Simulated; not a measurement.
## NiO₂ (CdI2-type structure)

The computed numbers are results of PBE+U (U_eff = 6.2 eV on Ni 3d), scalar-relativistic (collinear spin) in a plane-wave PAW code at 420 eV, 10×10×6 k-mesh, Gaussian smearing of 0.05 eV. The datasets are the program's generated set soft_2.

```
Ni O
1.0
     2.81537    0.00000    0.00000
    -1.40769    2.43818    0.00000
     0.00000    0.00000    5.47928
Ni O
1 2
Cartesian
  0.0000 0.0000 0.0000
  0.0000 1.6255 0.9553
  1.4077 0.8127 4.5239
```

This is a trial structure; measured cells of the compound in the Crystallography Open Database are in space group C2/m.

Magnetic state: non-magnetic, site spin moments none.

The cell above was scaled in volume, and shape and atoms were relaxed at each volume within its symmetry. Energies are counted from the cell above.

```tsv
V (Å³/atom)	ΔE (meV/atom)	P (GPa)	gap on the mesh (eV)
11.85	0.4	0.33	1.63
12.04	?	?	?
12.29	0.0	0.15	1.69
12.54	0.0	-0.02	1.71
12.79	0.0	-0.07	1.74
13.04	0.2	-0.08	1.76
13.41	0.3	-0.10	1.79
13.79	0.5	-0.10	1.80
```

(1) Fill in the withheld row.

(2) Can a bulk modulus be trusted from these points?

Answers:

(1) ΔE (meV/atom): 0.2, P (GPa): 0.23, gap on the mesh (eV): 1.66.

(2) No. The energies are smooth (scatter 0.02 meV/atom), but the fit's B0′ of 19.5 is out of the usual range: the curve is too flat or too lopsided over this range, as for soft or weakly bound crystals, and a third-order form can't fix it.

The structure is built of weakly bound layers, and this functional has no dispersion term, so their spacing and all that hangs on it (volume, the soft elastic constants, low modes, dielectric constants) are poorly given.

A lower state of the open shells can't be excluded.

Cost: 8 of the runs behind this (inputs of 3 atoms) took 21 to 40 s of wall time each (median 29 s), on 2 threads of Arm Neoverse V2. Launch command: `dft run input.yaml --threads 2 --pin off --max-ram 2662MiB --backend cpu --events-out ev --progress --plain --runs-dir out`. The hosts were shared with other jobs. The program was a development build.
